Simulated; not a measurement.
**Structure optimisation: zirconium, simple cubic**

Method: DFT, revPBE, plane waves (420 eV) with PAW, scalar-relativistic. (PAW data from PBE, frozen cores regenerated.)

k-point mesh 11×11×11, Fermi-Dirac smearing 0.1 eV, no spin polarisation. Cell and atoms relax.

Starting structure:

```
CELL_PARAMETERS angstrom
2.92959 0.00000 0.00000
0.00000 2.92959 0.00000
0.00000 0.00000 2.92959
ATOMIC_POSITIONS crystal
Zr 0.00000 0.00000 0.00000
```

The pressure at the start is 0.3 GPa. By how much does the volume change?

From 25.14 to 25.25 Å³ per atom, 0.4 %. The final cell has a = 2.934 Å.

How much energy does the relaxation gain?

0.1 meV per atom.

Time and hardware: the revPBE relaxation behind this took 1.3 s of wall time on 2 threads of Arm Neoverse V2. The host was shared with other jobs. The program was a development build.
